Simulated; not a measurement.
Na2IBr as one 4-atom ordering (R-3m) on the rocksalt lattice, relaxed with r2SCAN in a PAW code. It is trigonal, R-3m (No. 166); a = 4.392 Å, c = 21.491 Å in the conventional setting, 29.92 Å³ an atom. Around Br lie 6 Na at 3.03 Å; around I lie 6 Na at 3.18 Å; around Na lie 3 Br at 3.03 Å and 3 I at 3.18 Å.

The axes x, y and z are those of this cell:
```yaml
crystal:
  lattice:
    - [2.19624, 1.26800, 7.16364]
    - [-2.19624, 1.26800, 7.16364]
    - [0.00000, -2.53600, 7.16364]
  atoms:
    - { symbol: Br, position: [0.00000, 0.00000, 0.00000] }
    - { symbol: I, position: [0.50000, 0.50000, 0.50000] }
    - { symbol: Na, position: [0.25626, 0.25626, 0.25626] }
    - { symbol: Na, position: [0.74374, 0.74374, 0.74374] }
```

Unstrained: The PBE gap is direct at Γ: 3.330 eV. With r2SCAN the gap is 4.049 eV and direct, at Γ. Meshes: PBE 8×8×8, r2SCAN 8×8×8. Strains are changes of length per length. After each strain the atoms were relaxed again with r2SCAN within the symmetry that the strain leaves, so tilts or polar shifts that break it weren't tested; points keep the names that they have in the unstrained zone. Note: simulated data, non-magnetic, for a generated structure that need not be the stable one.

(1) Estimate what biaxial -1.3 % in x and y, z held does to the gap.

Answers

(1) PBE: the gap goes from 3.330 to 3.347 eV (+0.017 eV); with r2SCAN the top three valence levels at Γ, grouped 2+1 from the top over 507 meV, become 2+1 over 596 meV. r2SCAN: the gap goes from 4.049 to 4.070 eV (+0.021 eV). The r2SCAN energy rises by 1.6 meV an atom.

Spin-orbit coupling is left out, which matters wherever the heavy atoms make up the band edges.

The splittings at Γ are without spin-orbit coupling, which regroups them where it is of like size or larger.

Wall-clock times with 4 atoms in the input: PBE relaxation, 18 s on 2 threads; r2SCAN single point (2 runs), 21 s each on 2 to 4 threads; PBE single point, 24 s on 4 threads; PBE band structure, 30 s on 2 threads; r2SCAN relaxation, 37 s on 2 threads. The processor wasn't recorded. Each time covers all that its run computed. The program was a development build.
